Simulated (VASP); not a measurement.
# AgI (Fm-3m) in VASP: notebook

One crystal, AgI, is run at these levels: PBEsol; tasks: relaxation of cell and atoms, single point.

All numbers are computed with VASP 6.6.1; they aren't measurements. Logs are shortened: lines on timing, memory, paths and dates and some standing lists are left out, and cuts for length are marked.

## Step 1: Starting point

Symmetry: Fm-3m, No. 225, cubic system. Conventional cell: a = 6.233 Å, b = 6.233 Å, c = 6.233 Å, α = 90.00°, β = 90.00°, γ = 90.00°. Around Ag (site symmetry m-3m) lie 6 I at 3.12 Å. I (site symmetry m-3m) is surrounded by 6 Ag at 3.12 Å.

The cell was built by a generator and needn't be a form met in nature.

## Step 2: Relaxation of cell and atoms, PBEsol, target pressure 20 GPa, at which the enthalpy is minimised

INCAR reads:

```
SYSTEM = AgI
PREC = Accurate
ENCUT = 600
EDIFF = 1E-7
ISMEAR = -1
SIGMA = 0.0627
LREAL = .FALSE.
LASPH = .TRUE.
NELM = 80
ALGO = Normal
ISIF = 3
LWAVE = .FALSE.
LCHARG = .FALSE.
GGA = PS
IBRION = 2
NSW = 80
EDIFFG = -0.01
PSTRESS = 200.0
```

KPOINTS reads:

```
regular mesh
0
G
  7 7 7
  0 0 0
```

POSCAR reads:

```
AgI
1.0
    0.0000000000      3.1163570000      3.1163570000
    3.1163570000      0.0000000000      3.1163570000
    3.1163570000      3.1163570000      0.0000000000
Ag I
1 1
Direct
    0.5000000000      0.5000000000      0.5000000000
    0.0000000000      0.0000000000      0.0000000000
```

Potentials or basis: VASP PAW PBE potentials, release 64 (Ag, I).

On the command line:

```bash
$ cat potpaw_PBE.64/Ag/POTCAR potpaw_PBE.64/I/POTCAR > POTCAR
$ mpirun -np 1 vasp_std > vasp.out
```

OUTCAR:

```text
SYSTEM = AgI
   PREC = Accurate
   ENCUT = 600
   EDIFF = 1E-7
   ISMEAR = -1
   LREAL = .FALSE.
   LASPH = .TRUE.
   NELM = 80
   ISIF = 3
   GGA = PS
   IBRION = 2
   NSW = 80
   EDIFFG = -0.01
   PSTRESS = 200.0

 ion  position               nearest neighbor table
   1  0.500  0.500  0.500-   2 3.12   2 3.12   2 3.12   2 3.12   2 3.12   2 3.12
   2  0.000  0.000  0.000-   1 3.12   1 3.12   1 3.12   1 3.12   1 3.12   1 3.12

  LATTYP: Found a face centered cubic cell.
 ALAT       =     6.2327140000

  Lattice vectors:

 A1 = (   0.0000000000,   3.1163570000,   3.1163570000)
 A2 = (   3.1163570000,   0.0000000000,   3.1163570000)
 A3 = (   3.1163570000,   3.1163570000,   0.0000000000)

Analysis of symmetry for initial positions (statically):
=====================================================================
 Subroutine PRICEL returns:
 Original cell was already a primitive cell.

 Routine SETGRP: Setting up the symmetry group for a
 face centered cubic supercell.

 Subroutine GETGRP returns: Found 48 space group operations
 (whereof 48 operations were pure point group operations)
 out of a pool of 48 trial point group operations.

The static configuration has the point symmetry O_h .

Analysis of symmetry for dynamics (positions and initial velocities):
=====================================================================
 Subroutine PRICEL returns:
 Original cell was already a primitive cell.

 Routine SETGRP: Setting up the symmetry group for a
 face centered cubic supercell.

 Subroutine GETGRP returns: Found 48 space group operations
 (whereof 48 operations were pure point group operations)
 out of a pool of 48 trial point group operations.

The dynamic configuration has the point symmetry O_h .

 Subroutine INISYM returns: Found 48 space group operations
 (whereof 48 operations are pure point group operations),
 and found     1 'primitive' translations

----------------------------------------------------------------------------------------

                                     Primitive cell

  volume of cell :      60.5301

  direct lattice vectors                    reciprocal lattice vectors
     0.000000000  3.116357000  3.116357000    -0.160443749  0.160443749  0.160443749
     3.116357000  0.000000000  3.116357000     0.160443749 -0.160443749  0.160443749
     3.116357000  3.116357000  0.000000000     0.160443749  0.160443749 -0.160443749

  length of vectors
     4.407194335  4.407194335  4.407194335     0.277896725  0.277896725  0.277896725

  position of ions in fractional coordinates (direct lattice)
     0.500000000  0.500000000  0.500000000
     0.000000000  0.000000000  0.000000000

  ion indices of the primitive-cell ions
   primitive index   ion index
                 1           1
                 2           2

----------------------------------------------------------------------------------------

 KPOINTS: regular mesh

Automatic generation of k-mesh.
 Grid dimensions read from file:
 generate k-points for:    7    7    7

 Generating k-lattice:

  Cartesian coordinates                     Fractional coordinates (reciprocal lattice)
    -0.022920536  0.022920536  0.022920536     0.142857143  0.000000000  0.000000000
     0.022920536 -0.022920536  0.022920536     0.000000000  0.142857143  0.000000000
     0.022920536  0.022920536 -0.022920536     0.000000000  0.000000000  0.142857143

  Length of vectors
     0.039699532  0.039699532  0.039699532

  Shift w.r.t. Gamma in fractional coordinates (k-lattice)
     0.000000000  0.000000000  0.000000000

 Subroutine IBZKPT returns following result:
 ===========================================

 Found     20 irreducible k-points:

 Following reciprocal coordinates:
            Coordinates               Weight
  0.000000  0.000000  0.000000      1.000000
  0.142857  0.000000  0.000000      8.000000
  0.285714  0.000000  0.000000      8.000000
  0.428571  0.000000  0.000000      8.000000
  0.142857  0.142857  0.000000      6.000000
  0.285714  0.142857  0.000000     24.000000
[... 12 lines left out ...]
 -0.428571  0.428571  0.142857     24.000000
 -0.285714  0.428571  0.142857     24.000000
   k-points           NKPTS =     20   k-points in BZ     NKDIM =     20   number of bands    NBANDS=     13
   number of dos      NEDOS =    301   number of ions     NIONS =      2
   total plane-waves  NPLWV =  46656
   dimension x,y,z NGX =    36 NGY =   36 NGZ =   36
   dimension x,y,z NGXF=    72 NGYF=   72 NGZF=   72
   ions per type =               1   1
   NGX,Y,Z   is equivalent  to a cutoff of  13.58, 13.58, 13.58 a.u.
   NGXF,Y,Z  is equivalent  to a cutoff of  27.16, 27.16, 27.16 a.u.
 SYSTEM =  AgI
   PREC   = accura    normal or accurate (medium, high low for compatibility)
   ISTART =      0    job   : 0-new  1-cont  2-samecut
   ICHARG =      2    charge: 1-file 2-atom 10-const
   ISPIN  =      1    spin polarized calculation?
   LNONCOLLINEAR =      F non collinear calculations
   LSORBIT =      F    spin-orbit coupling
   LASPH  =      T    aspherical Exc in radial PAW
   ENCUT  =  600.0 eV  44.10 Ry    6.64 a.u.   8.80  8.80  8.80*2*pi/ulx,y,z
   NELM   =     80;   NELMIN=  2; NELMDL= -5     # of ELM steps
   EDIFF  = 0.1E-06   stopping-criterion for ELM
   LREAL  =      F    real-space projection
   EDIFFG = -.1E-01   stopping-criterion for IOM
   NSW    =     80    number of steps for IOM
   IBRION =      2    ionic relax: 0-MD 1-quasi-New 2-CG
   NFREE  =      1    steps in history (QN), initial steepest desc. (CG)
   ISIF   =      3    stress and relaxation
   ISYM   =      2    0-nonsym 1-usesym 2-fastsym
   POTIM  = 0.5000    time-step for ionic-motion
   TEBEG  =    0.0;   TEEND  =   0.0 temperature during run
   PSTRESS=  200.0 pullay stress
   NELECT =      18.0000    total number of electrons
   NUPDOWN=      -1.0000    fix difference up-down
   EMIN   =  10.00;   EMAX   =-10.00  energy-range for DOS
   EFERMI =   0.00;   METHOD = LEGACY
   ISMEAR =    -1;   SIGMA  =   0.06  broadening in eV -4-tet -1-fermi 0-gaus
   EFERMI_NEDOS =   21; number of points for ismear=-14 and -15
   IALGO  =     38    algorithm
   IMIX   =      4    mixing-type and parameters
     AMIX     =   0.40;   BMIX     =  1.00
     AMIX_MAG =   1.60;   BMIX_MAG =  1.00
  volume/ion in A,a.u.               =      30.27       204.24
  Fermi-wavevector in a.u.,A,eV,Ry     =   1.092719  2.064939 16.245828  1.194035
  Thomas-Fermi vector in A             =   2.228990
   LORBIT       =      0    0 simple, 1 ext, 2 COOP (PROOUT), +10 PAW based schemes
   GGA     = PS    functional components
   LHFCALC =     F    Hartree Fock is set to
   AEXX    =    0.0000 exact exchange contribution
   IVDW    =     0    specifies the selected vdW correction
   LEPSILON=     F    determine dielectric tensor
   LRPA    =     F    only Hartree local field effects (RPA)
 conjugate gradient relaxation of ions
 non-spin polarized calculation
  energy-cutoff  :      600.00
  volume of cell :       60.53
 maximum number of plane-waves:      2029
   NGX = 17   NGY = 17   NGZ = 17

--------------------------------------- Ionic step        1  -------------------------------------------

 number of electron      18.0000000 magnetization

 Free energy of the ion-electron system (eV)
  ---------------------------------------------------
  ext. energy  EPLUGINS =         0.00000000
  ---------------------------------------------------
  free energy    TOTEN  =        -5.25021923 eV

  energy without entropy =       -5.25015410  energy(sigma->0) =       -5.25018667

 E-fermi :   4.4773     XC(G=0):  -9.4895

 val. band max:        3.9604447697   @ k =  -0.2857   0.1429   0.0000
 cond. band min:       4.8260989404   @ k =   0.0000   0.0000   0.0000
 fundamental gap:      0.8656541708
 Fermi energy:         4.4773004982

 k-point     1 :       0.0000    0.0000    0.0000
  band No.  band energies     occupation
      1      -8.6293      2.00000
      2       1.0124      2.00000
      3       1.0124      2.00000
      4       1.0559      2.00000
      5       1.0559      2.00000
      6       1.0559      2.00000
      7       2.8030      2.00000
      8       2.8030      2.00000
      9       2.8030      2.00000
     10       4.8261      0.00765
     11      12.1092      0.00000
     12      12.1092      0.00000
     13      12.1092      0.00000

 k-point     2 :       0.1429    0.0000    0.0000
  band No.  band energies     occupation
      1      -8.5438      2.00000
      2       0.8064      2.00000
      3       0.8064      2.00000
      4       0.9097      2.00000
      5       1.0864      2.00000
      6       1.0864      2.00000
      7       1.9977      2.00000
      8       3.0757      2.00000
      9       3.0757      2.00000
     10       5.8662      0.00000
     11      10.8503      0.00000
     12      11.5835      0.00000
     13      11.5835      0.00000
[... 740 lines left out ...]
 VOLUME and BASIS-vectors are now :
 -----------------------------------------------------------------------------
  energy-cutoff  :      600.00
  volume of cell :       43.13
      direct lattice vectors                 reciprocal lattice vectors
     0.000000000  2.783352266  2.783352266    -0.179639497  0.179639497  0.179639497
     2.783352266  0.000000000  2.783352266     0.179639497 -0.179639497  0.179639497
     2.783352266  2.783352266  0.000000000     0.179639497  0.179639497 -0.179639497

 POSITION                                       TOTAL-FORCE (eV/Angst)
 -----------------------------------------------------------------------------------
      2.78335      2.78335      2.78335         0.000000      0.000000     -0.000000
      2.78335      2.78335      0.00000        -0.000000     -0.000000      0.000000
 -----------------------------------------------------------------------------------
    total drift:                                0.000000      0.000000      0.000000

  FREE ENERGIE OF THE ION-ELECTRON SYSTEM (eV)
  ---------------------------------------------------
  free  energy   TOTEN  =        -4.8798935973 eV

  energy  without entropy=       -4.8733488388  energy(sigma->0) =       -4.87662122

  enthalpy is  TOTEN    =         0.5034727269 eV   P V=        5.3833663242

--------------------------------------- Ionic step        5  -------------------------------------------

 number of electron      18.0000003 magnetization

 Free energy of the ion-electron system (eV)
  ---------------------------------------------------
  ext. energy  EPLUGINS =         0.00000000
  ---------------------------------------------------
  free energy    TOTEN  =        -4.80457731 eV

  energy without entropy =       -4.79804742  energy(sigma->0) =       -4.80131236

 E-fermi :   9.3276     XC(G=0): -11.2658

 val. band max:        9.2120677388   @ k =  -0.2857   0.1429   0.0000
 cond. band min:       9.8440064380   @ k =  -0.4286   0.4286   0.0000
 fundamental gap:      0.6319386992
 Fermi energy:         9.3276069226

 k-point     1 :       0.0000    0.0000    0.0000
  band No.  band energies     occupation
      1      -6.0709      2.00000
      2       4.3086      2.00000
      3       4.3086      2.00000
      4       4.3484      2.00000
      5       4.3484      2.00000
      6       4.3484      2.00000
      7       7.0442      2.00000
      8       7.0442      2.00000
      9       7.0442      2.00000
     10      10.8327      0.00000
     11      17.0785      0.00000
     12      17.1402      0.00000
     13      17.1402      0.00000

 k-point     2 :       0.1429    0.0000    0.0000
  band No.  band energies     occupation
      1      -5.8757      2.00000
      2       3.9472      2.00000
      3       3.9472      2.00000
      4       4.0562      2.00000
      5       4.4211      2.00000
      6       4.4211      2.00000
      7       6.0147      2.00000
      8       7.5469      2.00000
      9       7.5469      2.00000
     10      12.0633      0.00000
     11      15.5097      0.00000
     12      16.6586      0.00000
     13      16.6586      0.00000
[... 299 lines left out ...]
 VOLUME and BASIS-vectors are now :
 -----------------------------------------------------------------------------
  energy-cutoff  :      600.00
  volume of cell :       42.49
      direct lattice vectors                 reciprocal lattice vectors
     0.000000000  2.769646260  2.769646260    -0.180528469  0.180528469  0.180528469
     2.769646260  0.000000000  2.769646260     0.180528469 -0.180528469  0.180528469
     2.769646260  2.769646260  0.000000000     0.180528469  0.180528469 -0.180528469

 POSITION                                       TOTAL-FORCE (eV/Angst)
 -----------------------------------------------------------------------------------
      2.76965      2.76965      2.76965         0.000000      0.000000      0.000000
      0.00000      0.00000      0.00000        -0.000000     -0.000000     -0.000000
 -----------------------------------------------------------------------------------
    total drift:                                0.000000      0.000000      0.000000

  FREE ENERGIE OF THE ION-ELECTRON SYSTEM (eV)
  ---------------------------------------------------
  free  energy   TOTEN  =        -4.8045773081 eV

  energy  without entropy=       -4.7980474193  energy(sigma->0) =       -4.80131236

  enthalpy is  TOTEN    =         0.4996523844 eV   P V=        5.3042296925

 reached required accuracy - stopping structural energy minimisation
```

It took 77 s on 1 thread of Intel Xeon Platinum 8488C (Sapphire Rapids), shared host; peak memory 0.22 GiB.

What came out:

```yaml
Free_energy: -4.8046 eV
Relaxed_volume: 21.25 Å³/atom
Relaxed_cell: a = 3.917 Å, b = 3.917 Å, c = 3.917 Å, α = 60.00°, β = 60.00°, γ = 60.00°
Space_group_after_relaxing_to_0.05_Å: Fm-3m (No. 225)
Energy_change_on_relaxing_the_enthalpy_is_what_falls: +222.8 meV/atom
Ionic_steps: 5
Pressure_after_relaxing: 20.1 GPa
Band_gap_on_the_k_mesh: none (metal or under the smearing width)
```

Step by step:
| step | energy change (eV) | largest force (eV/Å) | pressure (GPa) | volume (Å³) |
| --- | --- | --- | --- | --- |
| 1 | 0.0000 | 0.0000 | -4.12 | 60.53 |
| 2 | 6.1246 | 0.0000 | 152.01 | 28.74 |
| 3 | 0.2836 | 0.0000 | 15.67 | 43.95 |
| 4 | 0.3703 | 0.0000 | 18.05 | 43.13 |
| 5 | 0.4456 | 0.0000 | 20.06 | 42.49 |

Final structure:
```
CELL_PARAMETERS angstrom
0.00000 2.76965 2.76965
2.76965 0.00000 2.76965
2.76965 2.76965 0.00000
ATOMIC_POSITIONS crystal
Ag 0.50000 0.50000 0.50000
I 0.00000 0.00000 0.00000
```

Caveat: the cell is relaxed towards a set pressure, so the enthalpy falls and the energy may rise; the volume moved by over 15 % at a fixed basis, so the end points are rough; the PAW data sets were made with another functional, which shifts forces and pressure a little.

(Continued in part 2 of 2.)
